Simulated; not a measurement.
**SrGaSnH, relaxation**

input.yaml:

```yaml
crystal:
  lattice:
    - [2.216989, 3.839933, 0.0]
    - [-2.216989, 3.839933, 0.0]
    - [0.0, 0.0, 5.338748]
  atoms:
    - { symbol: Ga, position: [0.6667, 0.6666, 0.5506] }
    - { symbol: Sr, position: [0.0, 0.0, 0.0] }
    - { symbol: Sn, position: [0.3333, 0.3334, 0.4463] }
    - { symbol: H, position: [0.6667, 0.6666, 0.883] }
  symmetry: { tolerance: 0.0003 }
kpoints:
  mp_grid: { grid: [6, 6, 6], shift: [0, 0, 0] }
magnetization:
  spin_polarized: false
scf:
  occupations: { method: methfessel_paxton, width: 0.0199 }
  lower_state_search: "off"
hamiltonian:
  pseudopotentials: { kind: paw }
  xc: r2scan
basis:
  ecutwfc: 500
  fft_grid_basis: typed
relax:
  max_steps: 80
  cell: { p_target: 0.0 }
  f_tol: 0.03
output:
  forces: true
  stress: true
  eigenvalues: true
  bader: true
  populations: true
  elf: true
  write_potential: true
  volumetric_format: npy
  dos:
    e_range: [-12, 8]
    de: 0.05
    projected: { site_lists: { Ga: [Ga], H: [H], Sn: [Sn], Sr: [Sr] } }
  write_density: true
checkpoint:
  read: saved_state
```

Run with:

```bash
dft run input.yaml --threads 2 --pin off --max-ram 2560MiB --backend cpu --events-out ev --progress --plain --runs-dir out
```

Origin of the cell: a known structure type with other elements, at an estimated volume, so it need not be a known compound.

The saved state is a converged single point of the same cell.

Steps («new basis» is an SCF on plane waves selected anew at the same cell):

| step | ΔF (meV/atom) | max force component (eV/Å) | P (GPa) | volume (Å³) | SCF iterations | step was |
| --- | --- | --- | --- | --- | --- | --- |
| 1 | 0.0 | 0.747 | -0.40 | 90.90 | 5 | accepted |
| 2 | -24.5 | 0.204 | -0.04 | 88.92 | 7 | accepted |
| 3 | -20.5 | 0.415 | 0.81 | 86.38 | 7 | rejected |
| 4 | -27.6 | 0.058 | -0.17 | 88.81 | 10 | accepted |
| 5 | -27.8 | 0.011 | 0.02 | 88.34 | 5 | accepted |
| 6 | -27.8 | 0.017 | 0.03 | 88.22 | 6 | rejected |
| 7 | -27.8 | 0.002 | -0.02 | 88.36 | 8 | accepted |
| 8 | -27.8 | 0.002 | -0.02 | 88.36 | 5 | new basis |

Step 1, with forces in eV/Å:

```xyz
4
Lattice="2.217 3.840 0.000 -2.217 3.840 0.000 0.000 0.000 5.339" Properties=species:S:1:pos:R:3:forces:R:3 pbc="T T T" step=1
Ga    0.000    5.120    2.940    0.000    0.000    0.747
Sr    0.000    0.000    0.000    0.000    0.000   -0.340
Sn    0.000    2.560    2.383    0.000    0.000   -0.413
H     0.000    5.120    4.714    0.000    0.000    0.006
```

Step 2, with forces in eV/Å:

```xyz
4
Lattice="2.215 3.837 0.000 -2.215 3.837 0.000 0.000 0.000 5.230" Properties=species:S:1:pos:R:3:forces:R:3 pbc="T T T" step=2
Ga    0.000    5.116    3.026    0.000    0.000   -0.102
Sr    0.000    0.000   -0.195    0.000    0.000    0.204
Sn    0.000    2.558    2.243    0.000    0.000    0.000
H     0.000    5.116    4.758    0.000    0.000   -0.102
```

Step 4, with forces in eV/Å:

```xyz
4
Lattice="2.227 3.857 0.000 -2.227 3.857 0.000 0.000 0.000 5.171" Properties=species:S:1:pos:R:3:forces:R:3 pbc="T T T" step=4
Ga    0.000    5.142    2.958    0.000    0.000    0.013
Sr    0.000    0.000   -0.131    0.000    0.000    0.018
Sn    0.000    2.571    2.225    0.000    0.000   -0.058
H     0.000    5.142    4.670    0.000    0.000    0.026
```

Step 8, with forces in eV/Å:

```xyz
4
Lattice="2.225 3.853 0.000 -2.225 3.853 0.000 0.000 0.000 5.153" Properties=species:S:1:pos:R:3:forces:R:3 pbc="T T T" step=8
Ga    0.000    5.138    2.949    0.000    0.000    0.000
Sr    0.000    0.000   -0.129    0.000    0.000    0.000
Sn    0.000    2.569    2.205    0.000    0.000    0.002
H     0.000    5.138    4.663    0.000    0.000   -0.002
```

```yaml
Free_energy_lowered_by: 27.8 meV/atom
Volume_change: -2.80 %
Final_pressure: -0.02 GPa
Relaxation_steps_listed: 8
Gap_on_the_mesh: 0.76 eV
```

Caveats: the relaxation held the start's symmetry, so the end may be a saddle point.

The run took 3.3 min on 2 threads of Arm Neoverse N1 (shared host), peak memory 0.63 GiB, from a saved density.
